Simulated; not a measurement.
Computed with DFT PBE, scalar-relativistic, plane waves, PAW. All cells share a 420 eV cutoff and Γ-centred k meshes spaced at most about 0.3 Å⁻¹ (2π included). No spin polarisation in the final relaxations.

All energies are static (0 K, no zero-point motion).

Compare these two cells of Sc3GaN4, each relaxed at this level.

A.

```yaml
crystal:
  lattice:
    - [3.16379, 0.00000, 0.00000]
    - [0.00000, 3.16379, 0.00000]
    - [0.00000, 0.00000, 8.89727]
  atoms:
    - { symbol: Sc, position: [0.00000, 0.00000, 0.75647] }
    - { symbol: Sc, position: [0.00000, 0.00000, 0.24353] }
    - { symbol: Sc, position: [0.50000, 0.50000, 0.50000] }
    - { symbol: Ga, position: [0.50000, 0.50000, 0.00000] }
    - { symbol: N, position: [0.00000, 0.00000, 0.00000] }
    - { symbol: N, position: [0.50000, 0.50000, 0.24520] }
    - { symbol: N, position: [0.00000, 0.00000, 0.50000] }
    - { symbol: N, position: [0.50000, 0.50000, 0.75480] }
```

B.

```yaml
crystal:
  lattice:
    - [4.80872, 0.00000, 0.00000]
    - [0.00000, 4.80872, 0.00000]
    - [0.00000, 0.00000, 4.80872]
  atoms:
    - { symbol: Sc, position: [0.00000, 0.00000, 0.50000] }
    - { symbol: Sc, position: [0.00000, 0.50000, 0.00000] }
    - { symbol: Sc, position: [0.50000, 0.00000, 0.00000] }
    - { symbol: Ga, position: [0.50000, 0.50000, 0.50000] }
    - { symbol: N, position: [0.25692, 0.25692, 0.25692] }
    - { symbol: N, position: [0.25692, 0.74308, 0.74308] }
    - { symbol: N, position: [0.74308, 0.25692, 0.74308] }
    - { symbol: N, position: [0.74308, 0.74308, 0.25692] }
```

Problem. Which would you expect to be lower, and how large is the difference?

Solution. A is lower, by 131 meV/atom. A has Sc and Ga ordered on rock salt sites, space group P4/mmm (No. 123), 11.1 Å³/atom and a gap of 0.28 eV on its mesh; B has Sc and Ga ordered on zinc blende sites, space group P-43m (No. 215), 13.9 Å³/atom and a gap of 1.94 eV. Counting N atoms around Ga and Sc (those within 1.25 times the shortest such distance or 1.15 times the sum of covalent radii), A has Sc 6, Ga 6 and B has Sc 4, Ga 4. The denser one is the lower, and pressure would at first widen the difference. In A, Sc on a site of symmetry 4mm is surrounded by 6 N at 2.17–2.28 Å and 4 Ga at 3.11 Å; Ga is surrounded by 6 N at 2.18–2.24 Å and 8 Sc at 3.11 Å; N on a site of symmetry 4/mmm has 2 Sc at 2.17 Å and 4 Ga at 2.24 Å; 3 more sites not described. In B, Sc has 4 N at 2.10 Å; Ga is surrounded by 4 N at 2.02 Å; N is surrounded by 1 Ga at 2.02 Å and 3 Sc at 2.10 Å. Both come from invented guesses.

Kohn–Sham gaps at this level usually fall short of measured ones. Cells relaxed within their symmetry can be saddle points.

Two of the runs behind this (PBE cell relaxation; inputs of 8 atoms) took 23 s of wall time each, on one thread of Intel Xeon 6975P-C (Granite Rapids). Launch command: `dft run input.yaml --threads 1 --pin off --max-ram 2560MiB --backend cpu --events-out ev --progress --plain --runs-dir out`. The hosts were shared, and the program was a development build.
